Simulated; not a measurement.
Method: DFT PBE, scalar-relativistic, plane waves, PAW. Cutoff 420 eV, Γ-centred meshes of about 0.25 Å⁻¹ or finer for metals and 0.3 Å⁻¹ for insulators (2π included), Gaussian smearing. No spin polarisation.

Temperature and zero-point effects are left out.

Two forms of Zn2Cl were relaxed alike.

A.

```xyz
3
Lattice="3.6401 0.0000 0.0000 -1.8200 3.1524 0.0000 0.0000 0.0000 5.2434" Properties=species:S:1:pos:R:3 pbc="T T T"
Zn    0.0000    2.1016    1.8896
Zn    1.8200    1.0508    3.3538
Cl    0.0000    0.0000    0.0000
```

B.

```xyz
6
Lattice="5.6738 -3.4821 0.0000 5.6738 3.4821 0.0000 0.0000 0.0000 3.2174" Properties=species:S:1:pos:R:3 pbc="T T T"
Zn    2.0217   -1.0975    0.8044
Zn    2.0217    1.0975    2.4131
Zn    9.3259   -1.0975    0.8044
Zn    9.3259    1.0975    2.4131
Cl    5.6738    1.7377    2.4131
Cl    5.6738   -1.7377    0.8044
```

Task: Which would you expect to be lower, and how large is the difference?

Result: A is lower, by 10 meV/atom. A has space group P-3m1 (No. 164), 20.1 Å³/atom and no gap on its mesh; B has space group Cmcm (No. 63), 21.2 Å³/atom and no gap. Counting Cl atoms around Zn (those within 1.25 times the shortest such distance or 1.15 times the sum of covalent radii; the shortest distance is added where it is long for a bond), A has Zn 3 from 2.8 Å and B has Zn 2 from 2.7 Å. The denser one is the lower, and pressure would at first widen the difference. In A, around Zn lie 3 Zn at 2.56 Å and 3 Cl at 2.83 Å; Cl is surrounded by 6 Zn at 2.83 Å. In B, Zn has 4 Zn at 2.63–2.72 Å and 2 Cl at 2.66 Å; Cl is surrounded by 4 Zn at 2.66 Å. Both come from trial cells of a structure search, whose lowest cell (P2_1, 21.1 Å³/atom) lies 71 meV/atom below the lower of the two.

The k mesh leaves some 4 meV/atom of noise in the energy of each metallic cell. In P-3m1 an odd number of electrons in the primitive cell allows no gap without spin; a larger cell or a magnetic state could open one. With atoms moved at random, A (by 71 meV/atom) fell into a lower structure. B had no clear such test and can be a saddle point. Some candidate types were left out of the draw beforehand, so a known form may be missing.

Cost: 3 of the runs behind this (PBE cell relaxation; inputs of 3 to 6 atoms) took 41 s to 6.8 min of wall time each, on one thread of Arm Neoverse V1. Launch command: `dft run input.yaml --threads 1 --pin off --max-ram 2560MiB --backend cpu --events-out ev --progress --plain --runs-dir out`. The hosts were shared with other jobs. The program was a development build.
